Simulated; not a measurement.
## Two states of CoCuSnS₄

```
Sn Co S Cu
1.0
     0.06421    5.27972   -0.07452
     5.29342    0.06421   -0.00316
     2.68197    2.74647   -5.30226
Sn Co S Cu
1 1 4 1
Direct
  0.53821 0.48959 0.00098
  0.00268 0.01574 0.01162
  0.39105 0.35406 0.73510
  0.59959 0.10830 0.24605
  0.84774 0.89240 0.73507
  0.09348 0.58765 0.32128
  0.73497 0.26748 0.50640
```

The numbers come from plane-wave PAW DFT: PBE, 420 eV, 4×4×4 Γ-centred k points, fermi-dirac occupations (width 0.1 eV). Nothing was relaxed. The cell carries a charge of +1 e on a uniform background.

State A: Co2 up (collinear spin). State B: no moments (no spin polarisation).

Compare the two self-consistent states.

State A is lower by 72.8 meV an atom at zero smearing; in free energy at this smearing B lies +66.7 meV an atom from A.

```json
{"state": "A", "free energy (meV/atom)": "0.0", "largest moment in a small sphere (μB)": "2.08", "net moment (μB/cell)": "2.40", "gap on mesh (eV)": "metal", "pressure (GPa)": "n/a", "largest force (eV/Å)": "6.04"}
{"state": "B", "free energy (meV/atom)": "66.7", "largest moment in a small sphere (μB)": "0.00", "net moment (μB/cell)": "0.00", "gap on mesh (eV)": "metal", "pressure (GPa)": "n/a", "largest force (eV/Å)": "6.31"}
```

Origin: a cell with a point defect, so it need not be a known compound. Caveats: semilocal functionals often miss the gap of such magnets; the k mesh is coarse if the cell is a metal; atoms or cell far from equilibrium; charged cell with a uniform background; odd electron count without spin polarisation, so a magnetic state may lie lower.

Cost: of two timed runs behind this (inputs of 7 atoms), the shorter needed 38 s of wall time and the longer 2.4 min, on one thread (processor not recorded). The program was a development build.
